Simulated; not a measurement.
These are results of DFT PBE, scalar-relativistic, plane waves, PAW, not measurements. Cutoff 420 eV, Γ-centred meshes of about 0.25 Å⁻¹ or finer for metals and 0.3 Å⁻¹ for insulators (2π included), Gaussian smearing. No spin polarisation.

Temperature and zero-point effects are left out.

Compare these two cells of TePt2, each relaxed at this level.

A. Space group Pmma (No. 51), orthorhombic, a = 3.984 Å, b = 4.020 Å, c = 9.241 Å. Te has 4 Pt at 2.60–2.67 Å; Pt on its first site has 2 Te at 2.67 Å and 8 Pt at 2.82–2.92 Å; Pt on its second site has 2 Te at 2.60 Å and 8 Pt at 2.83–3.00 Å.

B. Space group Pnma (No. 62), orthorhombic, a = 5.478 Å, b = 4.871 Å, c = 8.437 Å. Te has 8 Pt at 2.73–3.14 Å; around Pt on its first site lie 5 Te at 2.75–3.05 Å and 6 Pt at 2.86–2.98 Å; around Pt on its second site lie 2 Te at 2.73 Å, 6 Pt at 2.76–2.89 Å and 1 Te at 3.14 Å.

Question: Which would you expect to be lower, and how large is the difference?

Answer: A is lower, by 69 meV/atom. A has space group Pmma (No. 51), 24.7 Å³/atom and no gap on its mesh; B has space group Pnma (No. 62), 18.8 Å³/atom and no gap. Counting Te atoms around Pt (those within 1.25 times the shortest such distance or 1.15 times the sum of covalent radii; a plus sign parts nearer from farther groups; a slash parts the counts of unlike sites), A has Pt 2 and B has Pt 2+1/5. Both come from trial cells of a structure search.

No dispersion correction is applied, so the spacing and binding between layers, chains or molecules are poorly described (Pmma), and this can change margins and order among such cells. These runs have no spin–orbit coupling, which can matter for Pt and Te. With atoms moved at random, A came back. B had no clear such test and can be a saddle point.

The more open cell, A, is lower by 69 meV/atom, although it takes up 24.7 Å³/atom against 18.8 Å³/atom in B, so dense packing alone doesn't set the order. A combines short Pt–Te contacts of 2.60–2.67 Å with an extended Pt–Pt network. In B the Te contacts spread over 2.73–3.14 Å, and the longest can only be weak. This suggests that a few strong Pt d–Te p bonds, with Te probably capping metal-rich slabs and its lone pairs facing the space between them, outweigh the many looser contacts of B. The absence of a gap in both fits the high metal content, which leaves Pt–Pt bonding and broad d bands in place.

The margin probably leans towards A, since the missing dispersion attraction would generally help a compact cell more than an open one. Pressure would also favour B through its smaller volume. The comparison ranks only these two cells and doesn't show that either resists decomposition into Pt and a telluride richer in Te.

Wall time of the runs, where recorded: PBE cell relaxation (2 runs, 6 to 12 atoms), 3.6 to 10 min each on one thread; PBE phonon run, 18 min on 3 threads. They ran on Intel Xeon at 2.7 GHz. Launch command of the longest: `dft run input.yaml --threads 3 --pin off --max-ram 7680MiB --backend cpu --events-out ev --progress --plain --runs-dir out`. Each time covers all that its run computed. The hosts were shared, so the times are rough. The program was a development build.
